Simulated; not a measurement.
**CaAsAu single point**

input.yaml

```yaml
crystal:
  lattice:
    - [4.348229, 0.0, 0.0]
    - [-2.174114, 3.765679, 0.0]
    - [0.0, 0.0, 8.061381]
  atoms:
    - { symbol: As, position: [0.3333, 0.6667, 0.75] }
    - { symbol: As, position: [0.6666, 0.3333, 0.25] }
    - { symbol: Au, position: [0.3333, 0.6667, 0.25] }
    - { symbol: Au, position: [0.6666, 0.3333, 0.75] }
    - { symbol: Ca, position: [0.0, 0.0, 0.0] }
    - { symbol: Ca, position: [0.0, 0.0, 0.5] }
  symmetry: { tolerance: 0.0003 }
kpoints:
  mp_grid: { grid: [9, 9, 4], shift: [0, 0, 0] }
  band_path:
    path:
      - [0.0, 0.0, 0.0]
      - [0.49999989, 1.5e-07, 0.0]
      - [0.33333326, 0.33333355, 0.0]
      - [0.0, 0.0, 0.0]
      - [0.0, 0.0, 0.5]
      - [0.49999989, 1.5e-07, 0.5]
      - [0.33333326, 0.33333355, 0.5]
      - [0.0, 0.0, 0.5]
      - [0.49999989, 1.5e-07, 0.5]
      - [0.49999989, 1.5e-07, 0.0]
      - [0.33333326, 0.33333355, 0.5]
    npoints: 6
magnetization:
  spin_polarized: false
scf:
  occupations: { method: fermi_dirac }
  lower_state_search: "off"
  max_iter: 200
hamiltonian:
  pseudopotentials: { kind: paw }
  xc: pbe
basis:
  ecutwfc: 420
  fft_grid_basis: typed
output:
  forces: true
  stress: true
  eigenvalues: true
  bader: true
  populations: true
  elf: true
  write_potential: true
  volumetric_format: npy
  dos:
    e_range: [-12, 8]
    de: 0.05
    projected: { site_lists: { As: [As], Au: [Au], Ca: [Ca] } }
checkpoint:
  read: saved_state
```

The saved state is an earlier solution for the same cell, perhaps on another mesh. 

Parts of the output:

```
SCF iter   1: F=—  Δρ=6.67e-4  dr2=5.43e-4
SCF iter   2: F=—  Δρ=3.31e-4  dr2=1.57e-4
SCF iter   3: F=—  Δρ=1.21e-4  dr2=3.92e-5
SCF iter   4: F=—  Δρ=4.45e-5  dr2=4.23e-6
SCF iter   5: F=—  Δρ=2.44e-5  dr2=1.21e-6
SCF iter   6: F=—  Δρ=6.47e-6  dr2=1.02e-7
SCF iter   7: F=-39649.8185 eV  Δρ=2.87e-6  dr2=1.50e-8
Free energy (F): -39649.8185 eV
Harris-Foulkes:  -39649.8185 eV  (|F-HF|=4.08e-9)
Internal energy: -39649.7966 eV  (E = F + TS)
E sigma→0 (E₀):  -39649.8075 eV
Entropy (-TS):   -0.0219 eV (-3.643 meV/atom)
Fermi energy:    12.7117 eV
--- Stress (GPa, compression-positive) ---
        5.4818       0.0000       0.0000
        0.0000       5.4818       0.0000
        0.0000       0.0000       1.0294
  P = ⅓ Tr σ = 3.9977 GPa (39.977 kbar)
--- Löwdin populations: 6 sites ---
  site symbol       q [e]
     0     As     16.2335
     1     As     16.2335
     2     Au     18.7395
     3     Au     18.7395
     4     Ca      8.4831
     5     Ca      8.4831
  spilling = 0.0124 (of n_electrons = 88.0000)
--- Bader charges: 6 sites ---
  site symbol  charge [e]  shift [e]
     0     As     -0.6354     0.0012
     1     As     -0.6354     0.0012
     2     Au     -0.7818     0.0012
     3     Au     -0.7818     0.0012
     4     Ca      1.4173     0.0000
     5     Ca      1.4173     0.0000
```

Origin: a known structure type with other elements, at an estimated volume, so it need not be a known compound.

The run behind this (6 atoms in its input) took 99 s of wall time on one thread (processor not recorded). The program was a development build.
